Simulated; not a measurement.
Computed with DFT PBE, scalar-relativistic, plane waves, PAW. Settings: cutoff 420 eV, Γ-centred meshes spaced at most about 0.3 Å⁻¹, and about 0.25 Å⁻¹ or finer for metals (2π included), Gaussian smearing. No spin polarisation.

All energies are static (0 K, no zero-point motion).

Question: Which of these relaxed structures of Ca₂ZrSe₄ is the lowest in energy?
A.

```
Ca Zr Se
1.0
     6.82047    0.00000    0.00000
     0.00000    4.07375    0.00000
    -2.03386    0.00000    6.74731
Ca Zr Se
2 1 4
Direct
  0.50000 0.00000 0.50000
  0.50000 0.50000 0.00000
  0.00000 0.00000 0.00000
  0.21911 0.50000 0.24033
  0.78089 0.50000 0.75967
  0.76214 0.00000 0.23482
  0.23786 0.00000 0.76518
```

B.

```
Ca Zr Se
1.0
    -2.59120    2.59120    7.46053
     2.59120   -2.59120    7.46053
     2.59120    2.59120   -7.46053
Ca Zr Se
2 1 4
Direct
  0.63610 0.63610 0.00000
  0.36390 0.36390 0.00000
  0.00000 0.00000 0.00000
  0.50000 0.00000 0.50000
  0.00000 0.50000 0.50000
  0.82213 0.82213 0.00000
  0.17787 0.17787 0.00000
```

C.

```
Ca Zr Se
1.0
     4.25914   -5.85458    0.00000
     4.25914    5.85458    0.00000
     0.00000    0.00000    4.00882
Ca Zr Se
2 1 4
Direct
  0.50000 0.00000 0.50000
  0.00000 0.50000 0.50000
  0.00000 0.00000 0.00000
  0.76708 0.23292 0.00000
  0.22002 0.22002 0.50000
  0.77998 0.77998 0.50000
  0.23292 0.76708 0.00000
```

Answer: C. The next of these, A, lies 125 meV/atom higher. Forms: C Cmmm; A P2/m; B I4/mmm. Counting Se atoms around Ca and Zr (those within 1.25 times the shortest such distance or 1.15 times the sum of covalent radii; a plus sign parts nearer from farther groups): C has Ca 6, Zr 6; A has Ca 6, Zr 6; B has Ca 1+4, Zr 6. All come from invented guesses.

Cells relaxed within their symmetry can be saddle points. Some types were kept out of the candidates beforehand, so the set may lack a known form.
